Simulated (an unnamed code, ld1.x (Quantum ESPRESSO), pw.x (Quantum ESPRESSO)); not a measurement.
## From atom to crystal: TM potential for B (Z = 5)

ld1.x (Quantum ESPRESSO) 7.5 input, shortened:

```
&input
   title='B', zed=5., rel=1, dft='PBE', iswitch=3,
   config='[He] 2s2 2p0'
 /
 &inputp
   pseudotype=2, tm=.true., lloc=0,
   nlcc=.false.
 /
2
2P  2  1   0.00   0.00  2.30  2.30  0.0
2S  1  0   2.00   0.00  1.50  1.50  0.0
 &test
   configts(1)='2s2 2p0'
 /
```

Atomic tests: cutoffs needed: 21 Ry and 50 Ry (the cutoffs (Ry, on a coarse ladder) from which the occupation-weighted sum of valence levels, in a spherical-Bessel basis at the reference potential, stays within 10 and 1 mRy of its value at 400 Ry); ghost test: no extra level below or beside the all-electron valence levels (p, s, d, f tested) (spherical-Bessel basis up to 400 Ry, 20 bohr box); largest excitation error: +124 meV (all-electron minus pseudo) for 2s0 2p3, out of 7 test configurations.

Crystal test: diamond B in pw.x 7.5, no spin, 11³ k-points, Fermi–Dirac smearing 0.01 Ry, cutoffs 60/240 Ry. The reference is all-electron LAPW (unnamed code) with the same functional, mesh and smearing; V0 and B0 come from Birch–Murnaghan fits to the pressures at five volumes. Errors are pseudo minus all-electron; Δ is the rms difference of the E(V) curves that follow from these fits, minima aligned, over ±6 % about the mean V0. Mesh and smearing are coarse, so the numbers serve the comparison and aren't converged zero-temperature values; the lattice is a test structure that the element need not adopt.

| V (Å³/atom) | P all-electron (GPa) | P pseudo (GPa) |
| --- | --- | --- |
| 7.899 | 10.02 | 3.45 |
| 8.107 | 4.78 | -1.26 |
| 8.315 | 0.11 | -5.46 |
| 8.523 | -4.05 | -9.20 |
| 8.731 | -7.77 | -12.55 |

All-electron: a0 = 4.053 Å (V0 = 8.32 Å³/atom), B0 = 175.9 GPa.

Pseudopotential: mean pressure error (GPa): -5.62; a0 (Å): 4.008; a0 error (%): -1.10; B0 error (%): +1.1; Δ (meV/atom): 10.5. The largest radius (2.30 bohr) exceeds half the bond length (1.66 bohr), so the spheres overlap, which is one possible source of error among others. This is a poor potential for the solid.

Problem. At the middle volume, how do free energy and pressure move when the wave cutoff is lowered (ecutrho kept at four times it)?

Solution.

```csv
cutoff (Ry),shift of F (meV/atom),shift of P (GPa)
27,+26.2,+0.11
36,+20.7,-0.17
48,+6.2,-0.41
```

The run at the middle volume (56 k-points, 6 iterations) took about 3.4 s on one core of a shared host (Neoverse-V2, 96 threads, 742 GiB, load 49).
